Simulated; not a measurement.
Free-standing sheet of LuSI, relaxed with PBE+D3(BJ):

```
Lu S I
1.0
     4.02585    0.00000    0.00000
    -2.01293    3.48649    0.00000
     0.00000    0.00000   32.00000
Lu S I
1 1 1
Direct
  0.00000 0.00000 0.50973
  0.33333 0.66667 0.54521
  0.66667 0.33333 0.44506
```

All runs: unnamed code, plane waves and PAW. First level: PBE+D3(BJ), scalar-relativistic. Cutoff 420 eV; k points 9×9×1 on the computed 3-atom cell (Γ-centred); Gaussian smearing, width 0.02 eV; no spin polarisation. The sheet is isolated along c (Coulomb cut-off).

| Property | Result |
| --- | --- |
| Band gap on the sampled k points | 3.11 eV |
| Least direct gap | 3.78 eV |
| Ionisation potential from the Kohn-Sham band edge | 6.79 eV (top face), 5.89 eV (bottom face) |
| Electron affinity from the Kohn-Sham band edge | 3.68 eV (top face), 2.78 eV (bottom face) |

(1) What does PBE+D3(BJ) with spin-orbit coupling give at the same atoms (9×9×1 mesh, 420 eV)?

The sheet is a generated trial structure of the 1T type, which may not exist.

## Answers

(1) Band gap on the sampled k points 2.77 eV; least direct gap 3.46 eV; ionisation potential from the Kohn-Sham band edge 6.47 eV (top face), 5.55 eV (bottom face); electron affinity from the Kohn-Sham band edge 3.70 eV (top face), 2.78 eV (bottom face).

Spin-orbit coupling narrows the gap by 0.34 eV: against the vacuum the valence top moves by +0.32 eV and the conduction bottom by -0.02 eV.

Wall times with 3 atoms in the input: PBE+D3(BJ) single point, 62 s; PBE+D3(BJ) single point with spin-orbit coupling, 3.1 min. They ran on 2 threads of Arm Neoverse V1. Launch command: `dft run input.yaml --threads 2 --pin off --max-ram 5632MiB --backend cpu --events-out ev --progress --plain --runs-dir out`. The times give a sense of scale, and aren't a controlled comparison. The hosts were shared, so the times are rough. The program was a development build.
